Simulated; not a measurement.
Two states of CuF$_{2}$

```
Cu F
1.0
     3.49664   -0.08785    0.09732
    -0.12130    4.41815    0.15303
     0.70410    0.13946    4.63447
Cu F
2 4
Direct
  0.98359 0.98213 0.01289
  0.40720 0.50770 0.46727
  0.93637 0.33027 0.33557
  0.58634 0.78137 0.21701
  0.00204 0.71176 0.71523
  0.45606 0.14883 0.78328
```

Single point with r2SCAN, with U_eff = 4.89 eV on Cu d (all-electron-ortho-atomic projectors). Cutoff 500 eV, PAW datasets, 5×4×4 Γ-centred k mesh, tetrahedron filling.

State A: Cu1 up, Cu2 up (collinear spin). State B: Cu1 down, Cu2 up (collinear spin).

Q: Compare the two self-consistent states.

A: State B is lower by 10.3 meV an atom at zero smearing.

```tsv
state	free energy (meV/atom)	largest moment in a small sphere (μB)	net moment (μB/cell)	gap on mesh (eV)	pressure (GPa)	largest force (eV/Å)
A	10.3	0.79	2.00	3.00	8.6	6.26
B	0.0	0.78	0.00	3.32	8.3	6.19
```

Origin: a strained cell with displaced atoms, so it need not be a known compound. Caveats: empty levels are not fully converged; an odd or shifted mesh can miss the band edges, so this level's true gap may be smaller; atoms or cell far from equilibrium; forces and stress under tetrahedra may miss the slope of the energy.

Cost: of two timed runs behind this (inputs of 6 atoms), the shorter took 50 s of wall time and the longer 1.7 min, on one thread (processor not recorded). The program was a development build.
